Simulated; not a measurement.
The elements of this relaxed trial crystal are hidden behind letters.

```
lattice vectors (Å)
   5.6311    0.0000    0.0000
  -2.8155    4.8767    0.0000
   0.0000    0.0000    5.2148
fractional positions
X 0.5000 0.0000 0.0000
X 0.0000 0.5000 0.0000
X 0.5000 0.5000 0.0000
Z 0.0000 0.0000 0.2995
Z 0.0000 0.0000 0.7005
```

The calculation used DFT PBE, scalar-relativistic, plane waves, PAW. Cutoff 420 eV, Γ-centred 12×12×8 mesh (5-atom cell), Gaussian smearing of 0.10 eV, no spin polarisation.

```
Space group                                : P6/mmm (No. 191)
Conventional cell                          : a = 5.631 Å, c = 5.215 Å
Volume per atom                            : 28.64 Å³
Density                                    : 4.65 g/cm³
Energy over the elements                   : +0.03 eV/atom
Gap on the 12×12×8 mesh of the 5-atom cell : 0 eV (a metal)
```

Energies are uncorrected and count from the elements' standard states at the same level.

Task: X is a d-block element of period 5 and Z is a p-block element of period 3. Which elements are they?

Result: X = Cd, Z = S, so the formula is Cd3S2. Density times volume gives a mean mass of 4.65 × 28.64/1.6605 = 80.2 u per atom, and this set has 80.3 u. Among the elements that the hints allow, noble gases aside, only these give it. Around Cd lie 4 Cd at 2.82 Å and 4 S at 3.22 Å; S is surrounded by 1 S at 2.09 Å, 1 S at 3.12 Å and 6 Cd at 3.22 Å.

A structure relaxed within its symmetry needn't be a true minimum. Another cell of Cd3S2 relaxed alike, in P-3m1, lies 0.34 eV/atom lower, so this cell isn't the stable form at this level.

Wall times with 5 atoms in the input, where recorded: PBE single point, 4.2 s; PBE cell relaxation (3 runs), 82 s to 2.2 min each. They ran on one thread of Intel Xeon Platinum 8488C (Sapphire Rapids). Launch command: `dft run input.yaml --threads 1 --pin off --max-ram 2560MiB --backend cpu --events-out ev --progress --plain --runs-dir out`. This isn't a like-for-like benchmark. The hosts were shared with other jobs. The program was a development build.
